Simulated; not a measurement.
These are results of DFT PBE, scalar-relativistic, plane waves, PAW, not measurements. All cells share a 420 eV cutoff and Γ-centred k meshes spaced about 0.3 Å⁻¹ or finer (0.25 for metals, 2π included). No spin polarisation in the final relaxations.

All energies are static (0 K, no zero-point motion). All come from trial cells, and lower structures may exist.

Question: These unrelaxed guesses for Sb₅S₂ are each relaxed within their symmetry. Order them by the energy at which they end, lowest first.
A.

Space group R-3m:H (No. 166). a = 6.297 Å, b = 6.297 Å, c = 20.370 Å, α = 90.00°, β = 90.00°, γ = 120.00°
```csv
atom,site,symmetry,x,y,z
Sb,9e,.2/m,0.5000,0.0000,0.0000
Sb,3a,-3m,0.0000,0.0000,0.0000
Sb,3b,-3m,0.3333,0.6667,0.1667
S,6c,3m,0.6667,0.3333,0.1648
```

B.

Space group P2_1/m (No. 11). a = 4.400 Å, b = 4.200 Å, c = 20.400 Å, α = 90.00°, β = 92.00°, γ = 90.00°
```tsv
atom	site	symmetry	x	y	z
Sb	2e	m	0.2300	0.2500	0.4300
Sb	2e	m	0.2700	0.2500	0.5700
Sb	2e	m	0.7200	0.7500	0.7200
Sb	2e	m	0.2800	0.2500	0.8500
Sb	2e	m	0.2500	0.2500	0.0000
S	2e	m	0.7800	0.7500	0.8500
S	2e	m	0.2200	0.2500	0.7200
```

C.

Space group R-3m:H (No. 166). a = 4.100 Å, b = 4.100 Å, c = 38.800 Å, α = 90.00°, β = 90.00°, γ = 120.00°
| atom | site | symmetry | x | y | z |
| --- | --- | --- | --- | --- | --- |
| Sb | 3a | -3m | 0.0000 | 0.0000 | 0.0000 |
| Sb | 6c | 3m | 0.3333 | 0.6667 | 0.0877 |
| Sb | 6c | 3m | 0.0000 | 0.0000 | 0.1470 |
| S | 6c | 3m | 0.6667 | 0.3333 | 0.0413 |

D.

Space group C2 (No. 5). a = 7.099 Å, b = 6.384 Å, c = 7.952 Å, α = 90.00°, β = 108.20°, γ = 90.00°
| atom | site | symmetry | x | y | z |
| --- | --- | --- | --- | --- | --- |
| Sb | 4c | 1 | 0.6890 | 0.6640 | 0.9340 |
| Sb | 4c | 1 | 0.0900 | 0.6810 | 0.3230 |
| Sb | 2b | 2 | 0.0000 | 0.2010 | 0.5000 |
| S | 4c | 1 | 0.7172 | 0.5000 | 0.2696 |

Answer: C (ends in R-3m, 0 meV/atom), B (ends in P2_1/m, 64 meV/atom), D (ends in C2, 120 meV/atom), A (ends in R-3m, 149 meV/atom).

No dispersion correction is applied, so the spacing and binding between layers, chains or molecules are poorly described (R-3m at 28.0 Å³/atom), and this can change margins and order among such cells. Spin–orbit coupling, which can matter for Sb, is left out. In R-3m at 28.0 Å³/atom, C2, R-3m at 28.4 Å³/atom an odd number of electrons in the primitive cell allows no gap without spin; a larger cell or a magnetic state could open one. Cells relaxed within their symmetry can be saddle points. Some structure types and database cells were kept out of the candidates from the start, so a known form may be missing.

Cost: 8 of the runs behind this (PBE cell relaxation; inputs of 7 to 14 atoms) took 64 s to 18 min of wall time each (median 4.3 min), on one thread of Arm Neoverse V1. Launch command: `dft run input.yaml --threads 1 --pin off --max-ram 2560MiB --backend cpu --events-out ev --progress --plain --runs-dir out`. The hosts were shared with other jobs. The program was a development build.
